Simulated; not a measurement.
The calculation used an electronic-structure code, DFT PBE, scalar-relativistic, plane waves, PAW. Cutoff 420 eV, Γ-centred meshes of about 0.25 Å⁻¹ or finer for metals and 0.3 Å⁻¹ for insulators (2π included), Gaussian smearing. No spin polarisation.

A search over trial structures of Zn2O gave this relaxed cell.

```cif
data_structure
_symmetry_space_group_name_H-M 'P3m1'
_symmetry_Int_Tables_number 156
_cell_length_a 3.1692
_cell_length_b 3.1692
_cell_length_c 9.5705
_cell_angle_alpha 90.000
_cell_angle_beta 90.000
_cell_angle_gamma 120.000
_cell_volume 83.25
loop_
_atom_site_label
_atom_site_type_symbol
_atom_site_symmetry_multiplicity
_atom_site_Wyckoff_symbol
_atom_site_fract_x
_atom_site_fract_y
_atom_site_fract_z
_atom_site_occupancy
Zn1 Zn 1 b 0.33333 0.66667 0.27328 1
Zn2 Zn 1 c 0.66667 0.33333 0.56788 1
Zn3 Zn 1 a 0.00000 0.00000 0.98741 1
Zn4 Zn 1 b 0.33333 0.66667 0.79113 1
O1 O 1 a 0.00000 0.00000 0.19188 1
O2 O 1 b 0.33333 0.66667 0.47742 1
```

Question: Is it a true minimum?

Answer: As far as tested, yes. The phonons on a 3×3×1 q mesh of the computed 6-atom cell show no imaginary mode. (Phonon run: 12×12×4 k mesh, Gaussian smearing of 0.10 eV.) With atoms moved at random, it ended within 5 meV/atom of its own energy, in a cell of lower symmetry. The optical modes at Γ run from 49 to 559 cm⁻¹. Around Zn on its first site lie 4 O at 1.95–1.99 Å; Zn on its second site has 3 O at 2.02 Å and 3 Zn at 2.81 Å; around Zn on its third site lie 1 O at 1.96 Å and 3 Zn at 2.62 Å; O on its first site is surrounded by 4 Zn at 1.96–1.99 Å; 2 more sites not described. The phonon run warned that its eigensolver hadn't fully converged.

Phonons of metals hang on the k mesh and the smearing.

Wall times, where recorded: PBE cell relaxation (6 atoms), 5.6 min on one thread; PBE phonon run, 32 min on 3 threads. They ran on Intel Xeon at 2.5 GHz (Skylake/Cascade Lake). Launch command of the longer: `dft run input.yaml --threads 3 --pin off --max-ram 7680MiB --backend cpu --events-out ev --progress --plain --runs-dir out`. Each time covers all that its run computed. The hosts were shared, and the program was a development build.
